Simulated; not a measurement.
An input:

```yaml
crystal:
  lattice:
    - [3.7487349067, 0.0, 0.0]
    - [-1.8743674534, 3.2464996613, 0.0]
    - [0.0, 0.0, 12.1533269775]
  atoms:
    - { symbol: Pr, position: [1.0, 0.0, 1.0], spin: 2.452 }
    - { symbol: Pr, position: [1.0, 0.0, 0.5], spin: 2.452 }
    - { symbol: Pr, position: [0.3333333333, 0.6666666667, 0.75], spin: 2.445 }
    - { symbol: Pr, position: [0.6666666667, 0.3333333333, 0.25], spin: 2.445 }
hamiltonian:
  xc: blyp
  pseudopotentials:
    kind: paw
    paw:
      Pr: "pseudopotentials/Pr.paw"
basis:
  ecutwfc: 420
  fft_grid_basis: typed
kpoints:
  mp_grid: { grid: [13, 13, 4], shift: [0, 0, 0] }
magnetization:
  spin_polarized: true
scf:
  occupations: { method: fermi_dirac, width: 0.05 }
output:
  stress: true
```

and its output:

```
band count auto-derived: 59 (N_el = 52.0; filled up to band 26; 38 by the electrons, moments and atoms)
Engine: dft, x86_64-unknown-linux-gnu
Pseudopotentials: kind: paw
Pseudopotential: Pr, paw, valence charge 13, recommended cutoff 420 eV (normal) 
Functional definition: BLYP
  parameter beta = 0.0042
  parameter a = 0.04918
  parameter b = 0.132
  parameter c = 0.2533
  parameter d = 0.349
  exchange = b88_x(beta = beta)
  correlation = lyp_c(a = a, b = b, c = c, d = d)
Crystal: 4 atoms, lattice volume = 147.909 Å³
Basis set: ecut = 420 eV, 2885 PW (Γ), exchange–correlation on 54×54×180 points (8 copies of the dense FFT grid, shifted against one another)
Bands: 59, of which v1, the nominal top of the filled ones, is band 26 counted from 1 (25 counted from 0)
Symmetry: 24 space group operations
Space group: P63/mmc (ITA 194), of the structure as read, at distance tolerance 5.3e-5 Å
Magnetic group: BNS 194.263 (UNI 1493), of the structure as read, at distance tolerance 5.3e-5 Å
k-points: 63 of 676
Non-local potential: Pr, projectors of the file, l = 0: 3, l = 1: 2, l = 2: 2, l = 3: 3
PAW form: soft (Blöchl's): semilocal exchange-correlation on the pseudo side does not see the compensation charge
PAW frozen core: Pr, regenerated for the run's functional, and the local potential with it (the file was generated under x = pbe(κ = 0.804, μ = 0.2195149727645171), c = pbe(β = 0.06672455060314922))
PAW one-centre angular grid: Pr, 590 points (default); XC on 64 Gauss nodes
Initial density: superposition of atomic densities (chi_scale 0.1, normalization cell)
Starting moments: Σ|m| = 9.794 μB on 4 of 4 sites
Initial wavefunctions: pseudopotential atomic-orbital guess
Functional: x = b88, c = lyp
iter 1 solved again at ethr=1.93e-4 eV; its pass at ethr=3.10e-3 eV (dr2=1.00e-1 eV) is discarded
SCF iter   1: F=—  HF=-27813.626096 eV  |F-HF|=—  |Δ(HF+E_count)|=         —  Δρ=3.36e-2 (↑3.08e-2 ↓3.36e-2)  dr2=1.03e-1  dr2_m=1.38e0  M=9.603 μB ∫|m|=9.603 μB  β_m=0.30  ethr=1.93e-4  ⟨swp⟩=1.6  Hψ=32131  notcnv=0
...
SCF iter   4: F=—  HF=-27816.360501 eV  |F-HF|=—  |Δ(HF+E_count)|=   4.62e-3  Δρ=1.51e-3 (↑1.51e-3 ↓2.39e-4)  dr2=3.94e-3  dr2_m=7.91e-4  M=10.518 μB ∫|m|=10.519 μB  ethr=1.92e-6  ⟨swp⟩=1.0  Hψ=50125  notcnv=0
SCF iter   5: F=—  HF=-27816.362155 eV  |F-HF|=—  |Δ(HF+E_count)|=   1.65e-3  Δρ=2.58e-4 (↑2.58e-4 ↓3.38e-5)  dr2=1.21e-4  dr2_m=2.09e-5  M=10.456 μB ∫|m|=10.456 μB  ethr=1.92e-6  ⟨swp⟩=1.0  Hψ=44388  notcnv=0
SCF iter   6: F=—  HF=-27816.362164 eV  |F-HF|=—  |Δ(HF+E_count)|=   9.59e-6  Δρ=8.14e-5 (↑8.14e-5 ↓8.07e-6)  dr2=2.10e-5  dr2_m=2.14e-6  M=10.457 μB ∫|m|=10.457 μB  ethr=4.03e-7  ⟨swp⟩=1.0  Hψ=35868  notcnv=0
SCF iter   7: F=—  HF=-27816.362164 eV  |F-HF|=—  |Δ(HF+E_count)|=   1.52e-8  Δρ=1.32e-5 (↑1.32e-5 ↓1.39e-6)  dr2=4.25e-7  dr2_m=6.01e-8  M=10.458 μB ∫|m|=10.458 μB  ethr=5.68e-8  ⟨swp⟩=1.0  Hψ=35868  notcnv=0
SCF iter   8: F=—  HF=-27816.362164 eV  |F-HF|=—  |Δ(HF+E_count)|=   1.43e-8  Δρ=8.83e-6 (↑8.83e-6 ↓3.69e-7)  dr2=1.96e-7  dr2_m=2.58e-8  M=10.458 μB ∫|m|=10.458 μB  ethr=1.24e-9  ⟨swp⟩=1.0  Hψ=35868  notcnv=0
SCF iter   9: F=-27816.362164 eV  HF=-27816.362164 eV  |F-HF|=3.09e-8  |Δ(HF+E_count)|=  3.89e-10  Δρ=3.12e-6 (↑3.12e-6 ↓2.57e-7)  dr2=3.11e-8  dr2_m=3.26e-9  M=10.458 μB ∫|m|=10.458 μB  ethr=1.92e-10  ⟨swp⟩=1.0  Hψ=35868  notcnv=0
SCF iter  10: F=-27816.362164 eV  HF=-27816.362164 eV  |F-HF|=3.09e-8  |Δ(HF+E_count)|=    0.00e0  Δρ=3.12e-6 (↑3.12e-6 ↓2.57e-7)  dr2=3.11e-8  dr2_m=3.26e-9  M=10.458 μB ∫|m|=10.458 μB  ethr=5.98e-11  ⟨swp⟩=1.0  Hψ=35869  notcnv=0
SCF 2 converged in 10 iterations: F = -27816.362164 eV  dr2 = 3.11e-8
iter 1 solved again at ethr=6.08e-11 eV; its pass at ethr=3.10e-3 eV (dr2=3.16e-8 eV) is discarded
SCF iter   1: F=—  HF=-27816.362164 eV  |F-HF|=—  |Δ(HF+E_count)|=         —  Δρ=3.12e-6 (↑3.12e-6 ↓2.56e-7)  dr2=3.12e-8  dr2_m=3.26e-9  M=10.458 μB ∫|m|=10.458 μB  β_m=0.30  ethr=6.08e-11  ⟨swp⟩=2.9  Hψ=67578  notcnv=0
spin=Collinear: Kerker preconditioning applied to the charge; magnetization (m = ρ↑ − ρ↓) channel mixes plain (no charge-response kernel on spin).
SCF iter   2: F=—  HF=-27816.362164 eV  |F-HF|=—  |Δ(HF+E_count)|=   2.45e-8  Δρ=3.08e-5 (↑3.08e-5 ↓2.36e-7)  dr2=2.15e-6  dr2_m=3.19e-7  M=10.458 μB ∫|m|=10.458 μB  β_m=0.16  ethr=5.99e-11  ⟨swp⟩=5.2  Hψ=41340  notcnv=0  recentre
SCF iter   3: F=-27816.362164 eV  HF=-27816.362164 eV  |F-HF|=2.46e-9  |Δ(HF+E_count)|=   2.49e-8  Δρ=5.27e-7 (↑5.27e-7 ↓1.91e-7)  dr2=2.64e-9  dr2_m=8.29e-11  M=10.458 μB ∫|m|=10.458 μB  ethr=5.99e-11  ⟨swp⟩=2.0  Hψ=43110  notcnv=0
SCF 3 converged in 3 iterations: F = -27816.362164 eV  dr2 = 2.64e-9
Symmetry: 2 space group operations
k-points: 189 of 676 (time reversal used)
iter 1 solved again at ethr=5.10e-12 eV; its pass at ethr=1.92e-6 eV (dr2=2.65e-9 eV) is discarded
SCF iter   1: F=—  HF=-27816.362164 eV  |F-HF|=—  |Δ(HF+E_count)|=         —  Δρ=5.26e-7 (↑5.26e-7 ↓1.91e-7)  dr2=2.65e-9  dr2_m=8.23e-11  M=10.458 μB ∫|m|=10.458 μB  ethr=5.10e-12  ⟨swp⟩=1.0  Hψ=102723  notcnv=0
spin=Collinear: Kerker preconditioning applied to the charge; magnetization (m = ρ↑ − ρ↓) channel mixes plain (no charge-response kernel on spin).
SCF iter   2: F=—  HF=-27816.362164 eV  |F-HF|=—  |Δ(HF+E_count)|=   1.59e-7  Δρ=7.44e-5 (↑7.44e-5 ↓1.37e-6)  dr2=1.40e-5  dr2_m=1.84e-6  M=10.458 μB ∫|m|=10.458 μB  β_m=0.30  ethr=5.10e-12  ⟨swp⟩=6.6  Hψ=54354  notcnv=0
SCF iter   3: F=—  HF=-27816.362178 eV  |F-HF|=—  |Δ(HF+E_count)|=   1.37e-5  Δρ=7.25e-4 (↑7.25e-4 ↓3.46e-6)  dr2=1.21e-3  dr2_m=1.77e-4  M=10.458 μB ∫|m|=10.458 μB  β_m=0.16  ethr=5.10e-12  ⟨swp⟩=4.0  Hψ=50607  notcnv=0  recentre
SCF iter   4: F=-27816.362164 eV  HF=-27816.362164 eV  |F-HF|=2.24e-8  |Δ(HF+E_count)|=   1.39e-5  Δρ=1.46e-6 (↑1.46e-6 ↓8.49e-7)  dr2=2.53e-8  dr2_m=7.07e-10  M=10.458 μB ∫|m|=10.458 μB  ethr=5.10e-12  ⟨swp⟩=1.0  Hψ=67624  notcnv=0
SCF 4 converged in 4 iterations: F = -27816.362164 eV  dr2 = 2.53e-8
iter 1 solved again at ethr=5.10e-12 eV; its pass at ethr=1.92e-6 eV (dr2=2.65e-9 eV) is discarded
SCF iter   1: F=—  HF=-27816.362164 eV  |F-HF|=—  |Δ(HF+E_count)|=         —  Δρ=5.26e-7 (↑5.26e-7 ↓1.91e-7)  dr2=2.65e-9  dr2_m=8.23e-11  M=10.458 μB ∫|m|=10.458 μB  ethr=5.10e-12  ⟨swp⟩=1.0  Hψ=102928  notcnv=0
spin=Collinear: Kerker preconditioning applied to the charge; magnetization (m = ρ↑ − ρ↓) channel mixes plain (no charge-response kernel on spin).
```

The calculation hadn't finished when its time ran out.

Open f shells have many self-consistent states, so the state found may not be the lowest.

Cost: the BLYP equation of state behind this (4 atoms in its input) was stopped at its time limit after 11 min of wall time on 4 threads (processor not recorded). The program was a development build.
